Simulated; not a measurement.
## GeF4: relaxation

The command:

```bash
dft run input.yaml --threads 1 --pin off --max-ram 2560MiB --backend cpu --events-out ev --progress --plain --runs-dir out
```

input.yaml:

```yaml
crystal:
  lattice:
    - [-2.706577, 2.706577, 2.706577]
    - [2.706577, -2.706577, 2.706577]
    - [2.706577, 2.706577, -2.706577]
  atoms:
    - { symbol: Ge, position: [0.0, 0.0, 0.0], spin: 2.0 }
    - { symbol: F, position: [0.344, 0.344, 0.344] }
    - { symbol: F, position: [0.656, 0.0, 0.0] }
    - { symbol: F, position: [0.0, 0.0, 0.656] }
    - { symbol: F, position: [0.0, 0.656, 0.0] }
  symmetry: { tolerance: 0.0003 }
kpoints:
  mp_grid: { grid: [5, 5, 5], shift: [0, 0, 0] }
scf:
  occupations: { method: gaussian, width: 0.1794 }
  max_iter: 60
hamiltonian:
  pseudopotentials: { kind: paw }
  xc: pbe
basis:
  ecutwfc: 420
output:
  forces: true
  stress: true
  eigenvalues: true
relax:
  max_steps: 40
  cell: {}
```

Origin of the cell: a known structure type with other elements, at an estimated volume, so it need not be a known compound.

Output:

```
Error: inconsistent input (magnetization.spin_polarized): false but per-atom `spin:`, `per_species`, `initial_magnetization`, `magnetic_field`, or `spin_locking` is set
```

What went wrong?

It holds a moment without spin polarisation: `magnetization` left out; `crystal.atoms[0].spin` typed as 2.0. The program refused the input.

The run behind this (5 atoms in its input) lasted 0.01 s of wall time on one thread (processor not recorded). The program was a development build.
